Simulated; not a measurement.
Level of theory: DFT PBE, scalar-relativistic, plane waves, PAW. All cells share a 420 eV cutoff and Γ-centred k meshes spaced at most about 0.3 Å⁻¹ (about 0.25 or finer for metals, 2π included). No spin polarisation.

Temperature and zero-point effects are left out.

Two forms of Zr₄AgSe₃ were relaxed alike.

A.

```
CELL_PARAMETERS angstrom
6.76298 0.00000 0.00000
0.00000 6.76298 0.00000
0.00000 0.00000 3.38098
ATOMIC_POSITIONS crystal
Zr 0.74189 0.74189 0.50000
Zr 0.25811 0.25811 0.50000
Zr 0.25811 0.74189 0.50000
Zr 0.74189 0.25811 0.50000
Ag 0.00000 0.00000 0.00000
Se 0.50000 0.50000 0.00000
Se 0.50000 0.00000 0.00000
Se 0.00000 0.50000 0.00000
```

B.

```
CELL_PARAMETERS angstrom
3.48221 0.00000 0.00000
-1.74111 3.01568 0.00000
0.00000 0.00000 15.66963
ATOMIC_POSITIONS crystal
Zr 0.33333 0.66667 0.14138
Zr 0.33333 0.66667 0.62019
Zr 0.33333 0.66667 0.37981
Zr 0.33333 0.66667 0.85862
Ag 0.00000 0.00000 0.00000
Se 0.00000 0.00000 0.50000
Se 0.66667 0.33333 0.25944
Se 0.66667 0.33333 0.74056
```

Question: Which would you expect to be lower, and how large is the difference?

Answer: B is lower, by 113 meV/atom. A has space group P4/mmm (No. 123), 19.3 Å³/atom and no gap on its mesh; B has space group P-6m2 (No. 187), 20.6 Å³/atom and no gap. Counting Se atoms around Ag and Zr (those within 1.25 times the shortest such distance or 1.15 times the sum of covalent radii; the shortest distance is added where it is long for a bond; a slash parts the counts of unlike sites), A has Zr 6, Ag 4 from 3.4 Å and B has Zr 3/6, Ag 6 from 4.5 Å. The lower one is the more open, so pressure narrows the difference. In A, around Zr lie 6 Se at 2.87–2.93 Å, 2 Ag at 2.99 Å and 6 Zr at 3.27–3.49 Å; Ag is surrounded by 8 Zr at 2.99 Å, 2 Ag at 3.38 Å and 4 Se at 3.38 Å; around Se on a site of symmetry 4/mmm lie 8 Zr at 2.87 Å and 6 Se at 3.38 Å; 1 more site not described. In B, Zr on its first site has 3 Se at 2.73 Å and 3 Ag at 2.99 Å; Ag is surrounded by 6 Zr at 2.99 Å and 6 Ag at 3.48 Å; around Se on a site of symmetry -6m2 lie 6 Zr at 2.75 Å; 2 more sites not described. Both come from invented guesses.

In P4/mmm, P-6m2 an odd number of electrons in the primitive cell allows no gap without spin; a larger cell or a magnetic state could open one. A magnetic state wasn't ruled out in cells without spin, among them P4/mmm, P-6m2. Cells relaxed within their symmetry can be saddle points.

The preference for B probably comes from its Zr–Se bonding. The Zr–Se contacts described there, at 2.73 and 2.75 Å, are of normal bond length, whereas A spreads the interaction over more neighbours around Se at 2.87 Å and beyond. Fewer but shorter contacts favour Zr 4d–Se 4p overlap and electrostatic attraction. Ag–Zr distances cannot account for the order: they are 2.99 Å in both forms, and A even has more of them.

Silver has no normal Ag–Se bond in either structure. Its closest neighbours are Zr, so it behaves more like a partner in an intermetallic than like Ag⁺ in a selenide. B takes this furthest, gathering Ag into a layer between Zr sheets and leaving the rest as a zirconium selenide slab. With so little Se to accept electrons, Zr should keep part of its valence charge in 4d states, available for metal–metal bonding. The energy order does not show that B would resist separation into silver or Zr–Ag alloys and zirconium selenides.
